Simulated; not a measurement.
Level of theory: DFT PBE, scalar-relativistic, plane waves, PAW. All cells share a 420 eV cutoff and Γ-centred k meshes spaced at most about 0.3 Å⁻¹ (about 0.25 or finer for metals, 2π included). No spin polarisation.

Temperature and zero-point effects are left out.

Two forms of La₂Ta₂O were relaxed alike.

A.

```
CELL_PARAMETERS angstrom
3.46211 0.00000 0.00000
-1.73106 2.99828 0.00000
0.00000 0.00000 32.10139
ATOMIC_POSITIONS crystal
La 0.66667 0.33333 0.95073
La 0.33333 0.66667 0.83738
La 0.33333 0.66667 0.04927
La 0.66667 0.33333 0.16262
La 0.00000 0.00000 0.73503
La 0.00000 0.00000 0.26497
Ta 0.00000 0.00000 0.40474
Ta 0.66667 0.33333 0.46838
Ta 0.33333 0.66667 0.34408
Ta 0.00000 0.00000 0.59526
Ta 0.33333 0.66667 0.53161
Ta 0.66667 0.33333 0.65592
O 0.33333 0.66667 0.90858
O 0.66667 0.33333 0.09142
O 0.00000 0.00000 0.00000
```

B.

```
CELL_PARAMETERS angstrom
3.53668 0.00000 0.00000
-1.76834 3.06285 0.00000
0.00000 0.00000 10.17456
ATOMIC_POSITIONS crystal
La 0.33333 0.66667 0.15394
La 0.66667 0.33333 0.84606
Ta 0.66667 0.33333 0.41359
Ta 0.33333 0.66667 0.58641
O 0.00000 0.00000 0.00000
```

**Question.** Which form is favoured at zero pressure, and by what margin per atom?

**Answer.** A is lower, by 148 meV/atom. A has space group P-3m1 (No. 164), 22.2 Å³/atom and no gap on its mesh; B has space group P-3m1 (No. 164), 22.0 Å³/atom and no gap. Counting La or Ta atoms around O (for each partner element, those within 1.25 times its shortest distance or 1.15 times the sum of covalent radii, where it is the nearest in units of that sum or under 1.3; a slash parts the counts of unlike sites), A has O 4/6 and B has O 6. Both come from invented guesses. The lowest form computed isn't among them: it has space group P4/nmm (No. 129), 25.8 Å³/atom and lies 110 meV/atom below the best shown.

These runs have no spin–orbit coupling, which can matter for Ta. Cells relaxed within their symmetry can be saddle points. Some candidate types were left out of the draw beforehand, so a known form may be missing.
